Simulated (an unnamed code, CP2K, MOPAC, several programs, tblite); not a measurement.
Energy against volume for CaZn2P2, CaAl2Si2 type, at fixed shape and fractional coordinates, computed by several methods (PBE and r2SCAN, where shown, with plane waves in the unnamed code); the cell shown is that of r2SCAN. With free coordinates or axes held, a curve is too stiff, and on another method's shape its minimum isn't the method's own volume. It is trigonal, P-3m1 (No. 164); conventional cell a = 4.014 Å, c = 6.811 Å, 19.01 Å³ an atom. Ca is surrounded by 6 P at 2.93 Å; Zn is surrounded by 4 P at 2.42–2.52 Å; P is surrounded by 4 Zn at 2.42–2.52 Å and 3 Ca at 2.93 Å. Spin-unpolarised throughout. Whether this structure exists isn't addressed. Energies count from each curve's lowest point; fits are third-order Birch-Murnaghan.

```xyz
5
Lattice="4.0137 0.0000 0.0000 -2.0069 3.4760 0.0000 0.0000 0.0000 6.8113" Properties=species:S:1:pos:R:3 pbc="T T T"
Ca    0.0000    0.0000    0.0000
Zn    0.0000    2.3173    4.3125
Zn    2.0069    1.1587    2.4988
P     0.0000    2.3173    1.7942
P     2.0069    1.1587    5.0171
```

Problem. PBE/DZVP (CP2K), on the shape of the cell shown, gives
```csv
V (Å³/atom),E (meV/atom)
16.725,118.73
17.866,37.63
19.006,2.33
20.146,0.00
21.287,23.95
```
What equilibrium volume and bulk modulus follow?

Solution. V₀ = 19.64 Å³ an atom and B₀ = 70 GPa.

PBE/SZV (CP2K), on the shape of the cell shown:
```
V (Å³/atom)  E (meV/atom)
     16.725        317.87
     17.866        159.12
     19.006         63.34
     20.146         13.56
     21.287          0.00
```
The lowest point is an end point, so the minimum isn't bracketed.

r2SCAN, on the shape of its own relaxed cell:

| V (Å³/atom) | E (meV/atom) |
| --- | --- |
| 17.866 | 18.50 |
| 18.436 | 4.37 |
| 19.006 | 0.00 |
| 19.576 | 3.96 |
| 20.146 | 15.04 |

V₀ = 19.01 Å³ an atom and B₀ = 78 GPa.

Problem. GFN2-xTB (tblite), on the shape of the cell shown, as a cluster of 90 atoms at the zone centre, gives
```csv
V (Å³/atom),E (meV/atom)
16.725,119.17
17.866,47.13
19.006,10.80
20.146,0.00
21.287,8.18
```
What equilibrium volume and bulk modulus follow?

Solution. V₀ = 20.16 Å³ an atom and B₀ = 46 GPa.

PM7 (MOPAC), on the shape of the cell shown, as a cluster of 90 atoms at the zone centre:
```tsv
V (Å³/atom)	E (meV/atom)
16.725	1498.77
17.866	921.62
19.006	486.04
20.146	184.40
21.287	0.00
```
The lowest point is an end point, so the minimum isn't bracketed.

Wall times, where recorded: r2SCAN single point in the unnamed code (5 runs, 5 atoms), 4.6 to 5.7 s each on 2 threads. They ran on Arm Neoverse V2. Each time covers all that its run computed. The hosts were shared with other jobs. The unnamed code was a development build.
